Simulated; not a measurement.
```yaml
crystal:
  lattice:
    - [0.00000, 2.68938, 2.68938]
    - [2.68938, 0.00000, 2.68938]
    - [2.68938, 2.68938, 0.00000]
  atoms:
    - { symbol: Ca, position: [0.00000, 0.00000, 0.00000] }
    - { symbol: S, position: [0.50000, 0.50000, 0.50000] }
```

RPA correlation and exact exchange on PBE orbitals, soft PAW set, first generation; 4×4×4 mesh, wave cutoff 420 eV, correlation extrapolated to infinite response cutoff from cutoffs up to 280 eV, 16 electrons, all correlated, 266 empty bands, long-wavelength term: optical limit. The band count ends below the top response cutoff.

The cell is then scaled evenly to 1.128 times this volume.

Energy change of the cell: PBE -0.280 eV (mean pressure +9.0 GPa); the Hartree-Fock expression on these orbitals -0.547 eV (mean pressure +17.7 GPa).

Q: What change follows for RPA correlation and the RPA total?

A: RPA correlation: +0.281 eV (mean pressure -9.1 GPa). The RPA total: -0.267 eV (mean pressure +8.6 GPa).

Soft PAW datasets can recover too little correlation energy, by a few per cent up to a quarter and more. This ran on a trial build of the method. The cell is a model at fixed atoms and needn't be the relaxed known crystal. The correlation step scatters with the plane-wave count, here by about 0.01 eV. The mesh is coarse, so these steps aren't converged.
